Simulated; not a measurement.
input.yaml

```yaml
crystal:
  lattice:
    - [-2.1239502685, 2.1239502685, 2.1239502685]
    - [2.1239502685, -2.1239502685, 2.1239502685]
    - [2.1239502685, 2.1239502685, -2.1239502685]
  atoms:
    - { symbol: La, position: [0.0, 0.0, 0.0] }
hamiltonian:
  xc: rpbe
  pseudopotentials:
    kind: paw
    paw:
      La: "pseudopotentials/La.paw"
basis:
  ecutwfc: 420
  fft_grid_basis: typed
kpoints:
  mp_grid: { grid: [12, 12, 12], shift: [0, 0, 0] }
magnetization:
  spin_polarized: false
scf:
  occupations: { method: fermi_dirac, width: 0.1 }
  lower_state_search: "off"
output:
  stress: true
```

Terminal output

```
Engine: dft, aarch64-unknown-linux-gnu
Pseudopotentials: kind: paw
Pseudopotential: La, paw, valence charge 11, recommended cutoff 420 eV (normal) 
Functional definition: RPBE
  parameter kappa = 0.804
  parameter beta = 0.06672455060314922
  exchange = rpbe_x(kappa = kappa, mu = beta*pi^2/3)
  correlation = pbe_c(beta = beta)
Crystal: 1 atoms, lattice volume = 38.326 Å³
Basis set: ecut = 420 eV, 767 PW (Γ)
Bands: 10, of which v1, the nominal top of the filled ones, is band 6 counted from 1 (5 counted from 0)
Symmetry: 48 space group operations
Space group: Im-3m (ITA 229), of the structure as read, at distance tolerance 3.4e-5 Å
k-points: 72 of 1728
Non-local potential: La, projectors of the file, l = 0: 3, l = 1: 2, l = 2: 2, l = 3: 3
PAW form: soft (Blöchl's): semilocal exchange-correlation on the pseudo side does not see the compensation charge
PAW frozen core: La, regenerated for the run's functional, and the local potential with it (the file was generated under x = pbe(κ = 0.804, μ = 0.2195149727645171), c = pbe(β = 0.06672455060314922))
PAW one-centre angular grid: La, 590 points (default); XC on 64 Gauss nodes
Initial density: superposition of atomic densities (neutral atoms: chi_scale 0, normalization atom), corrected by the library's trained network
Initial wavefunctions: pseudopotential atomic-orbital guess
Functional: x = rpbe, c = pbe(β = 0.06672455060314922)
SCF iter   1: F=—  HF=-6259.675315 eV  |F-HF|=—  |Δ(HF+E_count)|=         —  Δρ=2.82e-3  dr2=1.44e-3  ethr=1.77e-3  ⟨swp⟩=3.8  Hψ=3320  notcnv=0
SCF iter   2: F=—  HF=-6259.676292 eV  |F-HF|=—  |Δ(HF+E_count)|=   9.77e-4  Δρ=1.52e-3  dr2=3.45e-4  ethr=1.31e-5  ⟨swp⟩=2.3  Hψ=1943  notcnv=0
SCF iter   3: F=—  HF=-6259.676906 eV  |F-HF|=—  |Δ(HF+E_count)|=   6.14e-4  Δρ=3.06e-4  dr2=2.03e-5  ethr=3.13e-6  ⟨swp⟩=2.0  Hψ=1152  notcnv=0
SCF iter   4: F=—  HF=-6259.676940 eV  |F-HF|=—  |Δ(HF+E_count)|=   3.40e-5  Δρ=6.55e-5  dr2=1.57e-6  ethr=1.85e-7  ⟨swp⟩=2.1  Hψ=1120  notcnv=0
iter 5 did not close the SCF: its close was put off for the readings that it lacked (scf_convergence_deferred on its scf_iter line)
SCF iter   5: F=-6259.676941 eV  HF=-6259.676941 eV  |F-HF|=3.07e-8  |Δ(HF+E_count)|=   4.72e-7  Δρ=1.50e-5  dr2=9.44e-8  ethr=1.43e-8  ⟨swp⟩=2.3  Hψ=984  notcnv=0
SCF iter   6: F=-6259.676941 eV  HF=-6259.676941 eV  |F-HF|=8.91e-10  |Δ(HF+E_count)|=   5.26e-8  Δρ=4.03e-6  dr2=3.37e-9  ethr=8.58e-10  ⟨swp⟩=3.1  Hψ=2702  notcnv=0
SCF 1 converged in 6 iterations: F = -6259.676941 eV  dr2 = 3.37e-9
SCF converged after 6 iterations
Free energy (F): -6259.676941 eV
Harris-Foulkes:  -6259.676941 eV  (|F-HF|=8.91e-10)
Internal energy: -6259.590166 eV  (E = F + TS)
E sigma→0 (E₀):  -6259.633553 eV
Entropy (-TS):   -0.086775 eV (-86.775 meV/atom)
Fermi energy:    10.734452 eV
--- Per-component energies (eV) ---
  E_band       = -49.205324
  E_kinetic    = 192.705176
  E_local      = -344.076360  (includes V_loc(G=0)·N_el)
  E_nonlocal   = 93.873066
  E_hartree    = 108.716593
  E_xc         = -139.324112
  E_vxc        = -147.145847  (∫ρ·V_xc dr)
  E_paw        = -5425.077993  (= ΣΔE_a)
  E_vpaw       = -61.995276  (= ΣTr[D̂ρ^β])
  E_aug_tail   = -0.000000  (compensation charges beyond the density's cutoff)
  E_ewald      = -746.350367
  E_core_change = -0.056169  (= ΣΔE_core)
  E_smearing   = -0.086775  (= −TS)
  E_closure    = 0.000000  (closes the sum)
  Σ components = -6259.676941   (vs F -6259.676941, Δ=0.00e0)
--- Stress (GPa, compression-positive) ---
        1.043350       0.000000       0.000000
       -0.000000       1.043350       0.000000
        0.000000       0.000000       1.043350
  P = ⅓ Tr σ = 1.0433 GPa (10.433 kbar)
```

The RPBE equation of state behind this took 1.1 s of wall time on 2 threads of Arm Neoverse V1. The host was shared, so the time is rough. The program was a development build.
